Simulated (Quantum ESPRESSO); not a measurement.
A calculation with Quantum ESPRESSO 7.5 of YPt (native input, structure typed inline):

The input pw.in:

```
&CONTROL
  calculation = 'scf'
  prefix = 'pwscf'
  outdir = './tmp'
  pseudo_dir = './pseudo'
  tprnfor = .true.
  tstress = .true.
  disk_io = 'nowf'
/
&SYSTEM
  ibrav = 0
  nat = 4
  ntyp = 2
  ecutwfc = 55
  ecutrho = 440
  nbnd = 37
  occupations = 'smearing'
  smearing = 'fd'
  degauss = 0.00367493
/
&ELECTRONS
  conv_thr = 8d-10
  electron_maxstep = 120
  mixing_beta = 0.5
/
ATOMIC_SPECIES
Y     88.9058 Y_pbe_v1.uspp.F.UPF
Pt   195.0840 pt_pbe_v1.4.uspp.F.UPF
CELL_PARAMETERS angstrom
   3.6505553600    0.0000000000    0.0000000000
  -1.8252776800    3.1614736800    0.0000000000
   0.0000000000    0.0000000000    8.6808439100
ATOMIC_POSITIONS crystal
Y      0.3333333300    0.6666666700    0.7219153900
Y      0.6666666700    0.3333333300    0.2780846100
Pt     0.0000000000    0.0000000000    0.8140750800
Pt     0.0000000000    0.0000000000    0.1859249200
K_POINTS automatic
8 8 3 0 0 0
```

Potentials or basis: SSSP 1.3 efficiency PBE.

The run is started by

```sh
$ OMP_NUM_THREADS=1 pw.x -in pw.in > pw.out
```

The cell was built by a generator and needn't be a form met in nature.

Task: Write the same calculation in another form: ASE script, structure from a CIF.

Result: As run:

Contents of run.py:

```python
import numpy as np
from ase.calculators.espresso import Espresso, EspressoProfile
import spglib
from ase import Atoms
from ase.io import read

atoms = read('YPt.cif')
cell, pos, num = spglib.standardize_cell((atoms.cell[:], atoms.get_scaled_positions(), atoms.numbers), to_primitive=True, symprec=1e-4)
atoms = Atoms(numbers=num, cell=cell, scaled_positions=pos, pbc=True)

input_data = {
    'control': {'calculation': 'scf', 'prefix': 'pwscf', 'outdir': './tmp', 'tprnfor': True, 'tstress': True, 'disk_io': 'nowf'},
    'system': {'ecutwfc': 55.0, 'ecutrho': 440.0, 'nbnd': 37, 'occupations': 'smearing', 'smearing': 'fd', 'degauss': 0.00367493},
    'electrons': {'conv_thr': 8e-10, 'electron_maxstep': 120, 'mixing_beta': 0.5},
}
pseudopotentials = {'Y': 'Y_pbe_v1.uspp.F.UPF', 'Pt': 'pt_pbe_v1.4.uspp.F.UPF'}
profile = EspressoProfile(command='pw.x', pseudo_dir='pseudo')
dft = Espresso(profile=profile, input_data=input_data, pseudopotentials=pseudopotentials, kpts=(8, 8, 3), koffset=(0, 0, 0))
atoms.calc = dft

print(f'energy {atoms.get_potential_energy():.8f} eV')
print('forces (eV/A)')
print(np.round(atoms.get_forces(), 6))
print('stress (eV/A^3, Voigt)')
print(np.round(atoms.get_stress(), 8))
print(f'Fermi level {dft.get_fermi_level():.4f} eV')
```

Contents of YPt.cif:

```cif
data_YPt
_cell_length_a 3.65055536
_cell_length_b 3.65055536
_cell_length_c 8.68084391
_cell_angle_alpha 90.00000000
_cell_angle_beta 90.00000000
_cell_angle_gamma 120.00000000
_space_group_name_H-M_alt 'P-3m1'
_space_group_name_Hall '-P 3 2"'
_space_group_IT_number 164
loop_
_space_group_symop_operation_xyz
'x,y,z'
'-x,-y,-z'
'-y,x-y,z'
'y,-x+y,-z'
'-x+y,-x,z'
'x-y,x,-z'
'y,x,-z'
'-y,-x,z'
'x-y,-y,-z'
'-x+y,y,z'
'-x,-x+y,-z'
'x,x-y,z'
loop_
_atom_site_label
_atom_site_type_symbol
_atom_site_symmetry_multiplicity
_atom_site_Wyckoff_symbol
_atom_site_fract_x
_atom_site_fract_y
_atom_site_fract_z
_atom_site_occupancy
Y1 Y 2 d 0.3333333333 0.6666666667 0.7219153900 1
Pt1 Pt 2 c 0.0000000000 0.0000000000 0.8140750800 1
```

Potentials or basis: SSSP 1.3 efficiency PBE.

The run is started by

```sh
$ OMP_NUM_THREADS=1 python run.py
```

Both were run:

|  | native input, structure typed inline | ASE script, structure from a CIF |
| --- | --- | --- |
| Pressure | 50.2 GPa | 50.2 GPa |
| Largest force | 8.425 eV/Å | 8.425 eV/Å |
| Band gap on the k mesh | none (metal or under the smearing width) | none (metal or under the smearing width) |

Keys that steer only the numerical path or the files written may differ.

Caveat: the pressure on the cell as given is tens of GPa; forces of over 1 eV/Å show positions far from the minimum, so gaps and moduli don't describe the material at rest.

Two timed runs behind this (PBE single point; inputs of 4 atoms) took 60 s of wall time each, on one thread of Intel Xeon 6975P-C (Granite Rapids). The hosts were shared, so the times are rough.
